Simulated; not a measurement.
All numbers below come from DFT PBE, scalar-relativistic, plane waves, PAW. All cells share a 420 eV cutoff and Γ-centred k meshes spaced at most about 0.3 Å⁻¹ (about 0.25 or finer for metals, 2π included). No spin polarisation.

Temperature and zero-point effects are left out.

Question: Order these relaxed structures of Sc3Ga2As by energy, lowest first, with the energy over the lowest of them.
A.

```
CELL_PARAMETERS angstrom
3.60298 0.00000 0.00000
-1.80149 3.12027 0.00000
0.00000 0.00000 22.86323
ATOMIC_POSITIONS crystal
Sc 0.66667 0.33333 0.32483
Sc 0.33333 0.66667 0.82483
Sc 0.33333 0.66667 0.67517
Sc 0.66667 0.33333 0.17517
Sc 0.00000 0.00000 0.50000
Sc 0.00000 0.00000 0.00000
Ga 0.33333 0.66667 0.41238
Ga 0.66667 0.33333 0.91238
Ga 0.33333 0.66667 0.08762
Ga 0.66667 0.33333 0.58762
As 0.00000 0.00000 0.75000
As 0.00000 0.00000 0.25000
```

B.

```
CELL_PARAMETERS angstrom
6.17957 0.00000 0.00000
-3.08978 5.35166 0.00000
0.00000 0.00000 4.26261
ATOMIC_POSITIONS crystal
Sc 0.50000 0.00000 0.50000
Sc 0.50000 0.50000 0.50000
Sc 0.00000 0.50000 0.50000
Ga 0.33333 0.66667 0.00000
Ga 0.66667 0.33333 0.00000
As 0.00000 0.00000 0.00000
```

Answer: A (0 meV/atom), B (655 meV/atom). Forms: A P6_3/mmc; B P6/mmm. Both come from invented guesses. The lowest form computed isn't among them: it has space group P4/mmm (No. 123), 19.1 Å³/atom and lies 42 meV/atom below the best shown.

Cells relaxed within their symmetry can be saddle points. Some structure types and database cells were kept out of the candidates from the start, so a known form may be missing.
